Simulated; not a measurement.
An input:

```yaml
crystal:
  lattice:
    - [0.0, 2.0563573276, 2.0563573276]
    - [2.0563573276, 0.0, 2.0563573276]
    - [2.0563573276, 2.0563573276, 0.0]
  atoms:
    - { symbol: Ti, position: [0.0, 0.0, 0.0] }
hamiltonian:
  xc: r2scan
  pseudopotentials:
    kind: paw
    paw:
      Ti: "pseudopotentials/Ti.paw"
basis:
  ecutwfc: 500
  fft_grid_basis: typed
kpoints:
  mp_grid: { grid: [7, 7, 7], shift: [0, 0, 0] }
magnetization:
  spin_polarized: false
scf:
  occupations: { method: fermi_dirac, width: 0.1 }
```

Output

```
Engine: dft, aarch64-unknown-linux-gnu
Pseudopotentials: kind: paw
Pseudopotential: Ti, paw, valence charge 12, recommended cutoff 500 eV (meta_gga) 
Functional definition: r2SCAN
  parameter k0 = 0.174
  parameter k1 = 0.065
  parameter a1 = 4.9479
  exchange = r2scan_x(k0 = k0, k1 = k1, a1 = a1)
  correlation = r2scan_c
Crystal: 1 atoms, lattice volume = 17.391 Å³
Basis set: ecut = 500 eV, 459 PW (Γ), exchange–correlation on 96×96×96 points (64 copies of the dense FFT grid, shifted against one another)
Bands: 10, of which v1, the nominal top of the filled ones, is band 6 counted from 1 (5 counted from 0)
Symmetry: 48 space group operations
Space group: Fm-3m (ITA 225), of the structure as read, at distance tolerance 2.6e-5 Å
k-points: 20 of 343
Non-local potential: Ti, projectors of the file, l = 0: 3, l = 1: 2, l = 2: 3, l = 3: 1
PAW form: soft (Blöchl's): semilocal exchange-correlation on the pseudo side does not see the compensation charge
PAW frozen core: Ti, regenerated for the run's functional (the file was generated under x = pbe(κ = 0.804, μ = 0.2195149727645171), c = pbe(β = 0.06672455060314922))
PAW one-centre angular grid: Ti, 590 points (default); XC on 160 Gauss nodes
Initial density: superposition of atomic densities (neutral atoms: chi_scale 0, normalization atom), corrected by the library's trained network
Initial wavefunctions: pseudopotential atomic-orbital guess
Functional: x = r2scan, c = r2scan; τ floored in thin density (d = 2e-4 eV/Å³)
SCF iter   1: F=—  HF=-2504.305562 eV  |F-HF|=—  |Δ(HF+E_count)|=         —  Δρ=1.52e-2  dr2=3.68e-2  dr2_τ=7.90e-3  ethr=1.77e-3  ⟨swp⟩=4.5  Hψ=1097  notcnv=0
SCF iter   2: F=—  HF=-2504.323468 eV  |F-HF|=—  |Δ(HF+E_count)|=   1.79e-2  Δρ=4.70e-3  dr2=2.46e-3  dr2_τ=8.21e-4  ethr=3.07e-4  ⟨swp⟩=2.8  Hψ=543  notcnv=0
SCF iter   3: F=—  HF=-2504.323079 eV  |F-HF|=—  |Δ(HF+E_count)|=   3.89e-4  Δρ=1.70e-3  dr2=1.73e-4  dr2_τ=6.93e-5  ethr=2.05e-5  ⟨swp⟩=3.0  Hψ=396  notcnv=0
SCF iter   4: F=—  HF=-2504.323502 eV  |F-HF|=—  |Δ(HF+E_count)|=   4.24e-4  Δρ=1.03e-4  dr2=9.72e-7  dr2_τ=3.63e-7  ethr=1.44e-6  ⟨swp⟩=2.0  Hψ=310  notcnv=0
SCF iter   5: F=—  HF=-2504.323510 eV  |F-HF|=—  |Δ(HF+E_count)|=   7.45e-6  Δρ=2.52e-5  dr2=6.37e-8  dr2_τ=6.92e-9  ethr=8.10e-9  ⟨swp⟩=2.0  Hψ=315  notcnv=0
SCF iter   6: F=-2504.323510 eV  HF=-2504.323510 eV  |F-HF|=4.15e-9  |Δ(HF+E_count)|=   8.06e-8  Δρ=3.99e-6  dr2=1.72e-9  dr2_τ=3.43e-10  ethr=5.31e-10  ⟨swp⟩=1.0  Hψ=600  notcnv=0
SCF 1 converged in 6 iterations: F = -2504.323510 eV  dr2 = 1.72e-9
SCF converged after 6 iterations
Free energy (F): -2504.323510 eV
Harris-Foulkes:  -2504.323510 eV  (|F-HF|=4.15e-9)
Internal energy: -2504.269269 eV  (E = F + TS)
E sigma→0 (E₀):  -2504.296389 eV
Entropy (-TS):   -0.054240 eV (-54.240 meV/atom)
Fermi energy:    13.212550 eV
--- Per-component energies (eV) ---
  E_band       = -170.698251
  E_kinetic    = 272.441908
  E_local      = -810.137453  (includes V_loc(G=0)·N_el)
  E_nonlocal   = 7.346983
  E_hartree    = 331.621061
  E_xc         = -92.766536
  E_vxc        = -132.641202  (∫ρ·V_xc dr)
  E_paw        = -1056.723721  (= ΣΔE_a)
  E_vpaw       = -180.101342  (= ΣTr[D̂ρ^β])
  E_aug_tail   = 0.000090  (compensation charges beyond the density's cutoff)
  E_vtau       = 9.151976  (kinetic-family band-sum trace: ∫τ·v_τ [+ j·A + Jᵃ·Aᵃ] dr)
  E_ewald      = -1155.798144
  E_core_change = -0.253457  (= ΣΔE_core)
  E_smearing   = -0.054240  (= −TS)
  E_closure    = -0.000000  (closes the sum)
  Σ components = -2504.323510   (vs F -2504.323510, Δ=0.00e0)
```

Launched by

```sh
dft run input.yaml --threads 4 --pin off --max-ram 8192MiB --backend cpu --events-out ev --progress --plain --runs-dir out
```

On 4 threads of Arm Neoverse V2 (shared host) this took about 0.35 s of wall time and 0.83 s of CPU time, with 0.29 GiB at the peak.
